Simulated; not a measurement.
SnS (rocksalt) was relaxed with r2SCAN, strained in 3 ways (changes of length per length), its atoms relaxed again with r2SCAN, and run with PBE. Values at 0 K without nuclear motion; spin polarisation is off, and the phase may be a hypothetical one.

Uniaxial +4.9 % along x, other directions held. Input:
```yaml
crystal:
  lattice:
    - [0.0, 2.9035652234, 2.9035652234]
    - [3.0458399193, 0.0, 2.9035652234]
    - [3.0458399193, 2.9035652234, 0.0]
  atoms:
    - { symbol: Sn, position: [0.0, 0.0, 0.0] }
    - { symbol: S, position: [0.5, 0.5, 0.5] }
kpoints:
  mp_grid: { grid: [8, 8, 8] }
  band_path:
    path:
      - [0.0, 0.0, 0.0]
      - [0.5, 0.0, 0.5]
      - [0.625, 0.25, 0.625]
      - [0.375, 0.375, 0.75]
      - [0.5, 0.5, 0.5]
      - [0.5, 0.25, 0.75]
      - [0.5, 0.475, 0.525]
    npoints: 1
hamiltonian:
  xc: pbe
scf:
  occupations: { method: fermi_dirac, width: 0.02 }
  n_extra_bands: 4
output:
  forces: true
  stress: true
  eigenvalues: true
```

Main results, then levels in eV from the Fermi energy at the points of the path (names of the unstrained zone, bands numbered from 0):
```
Crystal: 2 atoms, lattice volume = 51.357 Å³
Basis set: ecut = 420 eV, 967 PW (Γ)
Symmetry: 16 space group operations
Space group: I4/mmm (ITA 139)
k-points: 59 of 512
Free energy (F): -6927.072669 eV
Fermi energy:    8.217169 eV
--- Stress (GPa, compression-positive) ---
       -4.039935       0.000000       0.000000
        0.000000       0.279617       0.000000
        0.000000       0.000000       0.279617
  P = ⅓ Tr σ = -1.1602 GPa (-11.602 kbar)
```
```tsv
point	band_6	band_7	band_8	band_9	band_10	band_11	band_12
Γ	-5.234	-2.824	-2.824	-2.435	3.680	4.703	4.703
X	-6.165	-5.789	-4.268	-3.762	2.908	4.331	5.199
U	-7.153	-5.401	-3.571	-2.835	2.566	3.471	4.696
K	-7.153	-5.401	-3.571	-2.835	2.566	3.471	4.696
L	-8.268	-2.523	-2.451	-0.218	0.218	1.125	1.351
W	-6.899	-5.132	-5.132	-1.564	1.306	4.251	4.251
(1/2,0.475,0.525)	-8.249	-2.588	-2.547	-0.111	-0.065	1.202	1.660
```

PBE gives a direct gap of 0.05 eV at k = (1/2, 0.475, 0.525). (Of the valleys that strain may split, one alone was solved off the mesh, so this is an upper bound.) (This is within a few times the smearing of 0.02 eV, so the filling near the edges can be smeared.) With the atoms held, the mean pressure is -1.16 GPa (compression positive).

Question: Isotropic +2.13 % on every length gives these blocks instead:
```yaml
crystal:
  lattice:
    - [0.0, 2.9654111627, 2.9654111627]
    - [2.9654111627, 0.0, 2.9654111627]
    - [2.9654111627, 2.9654111627, 0.0]
  atoms:
    - { symbol: Sn, position: [0.0, 0.0, 0.0] }
    - { symbol: S, position: [0.5, 0.5, 0.5] }
```
What comes out?

Answer:
```
Crystal: 2 atoms, lattice volume = 52.154 Å³
Basis set: ecut = 420 eV, 965 PW (Γ)
Symmetry: 48 space group operations
Space group: Fm-3m (ITA 225)
k-points: 29 of 512
Free energy (F): -6927.086403 eV
Fermi energy:    7.978289 eV
--- Stress (GPa, compression-positive) ---
       -2.172621       0.000000       0.000000
        0.000000      -2.172621       0.000000
        0.000000       0.000000      -2.172621
  P = ⅓ Tr σ = -2.1726 GPa (-21.726 kbar)
```
```tsv
point	band_6	band_7	band_8	band_9	band_10	band_11	band_12
Γ	-5.267	-2.601	-2.601	-2.601	4.303	4.303	4.303
X	-6.083	-5.606	-3.873	-3.873	3.036	4.866	4.866
U	-7.093	-5.211	-3.437	-2.691	2.770	3.308	4.466
K	-7.093	-5.211	-3.437	-2.691	2.770	3.308	4.466
L	-8.143	-2.401	-2.401	-0.160	0.160	1.264	1.264
W	-6.992	-4.869	-4.869	-1.294	1.470	4.086	4.086
(1/2,0.475,0.525)	-8.126	-2.526	-2.433	-0.072	-0.042	1.315	1.529
```
With PBE the gap is 0.03 eV and direct, at k = (1/2, 0.475, 0.525). (This is within a few times the smearing of 0.02 eV, so the filling near the edges can be smeared.) The mean pressure is -2.17 GPa (compression positive), so PBE would shrink the cell's volume.

Question: Xy shear, engineering strain (angle) +2.93 % gives these blocks instead:
```yaml
crystal:
  lattice:
    - [0.0425372305, 2.9035652234, 2.9035652234]
    - [2.9035652234, 0.0425372305, 2.9035652234]
    - [2.9461024539, 2.9461024539, 0.0]
  atoms:
    - { symbol: Sn, position: [0.0, 0.0, 0.0] }
    - { symbol: S, position: [0.5, 0.5, 0.5] }
```
What comes out?

Answer:
```
Crystal: 2 atoms, lattice volume = 48.948 Å³
Basis set: ecut = 420 eV, 941 PW (Γ)
Symmetry: 8 space group operations
Space group: Immm (ITA 71)
k-points: 95 of 512
Free energy (F): -6927.096348 eV
Fermi energy:    8.920108 eV
--- Stress (GPa, compression-positive) ---
        1.085923      -0.579837       0.000000
       -0.579837       1.085923       0.000000
        0.000000       0.000000       1.068506
  P = ⅓ Tr σ = 1.0801 GPa (10.801 kbar)
```
```tsv
point	band_6	band_7	band_8	band_9	band_10	band_11	band_12
Γ	-5.138	-2.998	-2.889	-2.769	4.503	4.504	4.532
X	-6.148	-6.130	-4.262	-4.261	2.733	4.981	5.140
U	-7.376	-5.706	-3.794	-2.870	2.784	3.384	4.632
K	-7.446	-5.718	-3.664	-2.840	2.855	3.462	4.620
L	-8.606	-2.666	-2.592	-0.212	0.393	1.193	1.291
W	-7.244	-5.340	-5.336	-1.373	1.445	4.126	4.139
(1/2,0.475,0.525)	-8.586	-2.791	-2.639	-0.085	0.092	1.310	1.565
```
PBE gives a direct gap of 0.18 eV at k = (1/2, 0.475, 0.525). (Strain can split the valleys, and only one was followed off the mesh: the true gap may be a little smaller.) The mean pressure at these positions is +1.08 GPa, compression counted positive.

Spin-orbit coupling is left out, which matters wherever the heavy atoms make up the band edges.

Gaps or overlaps of about a tenth of an eV are at the limit of these meshes: between the points read a gap can be smaller or closed.

Cost: 3 timed runs behind this (PBE single point; inputs of 2 atoms) took 0.73 to 1.1 s of wall time each, on 4 threads (processor not recorded). The program was a development build.
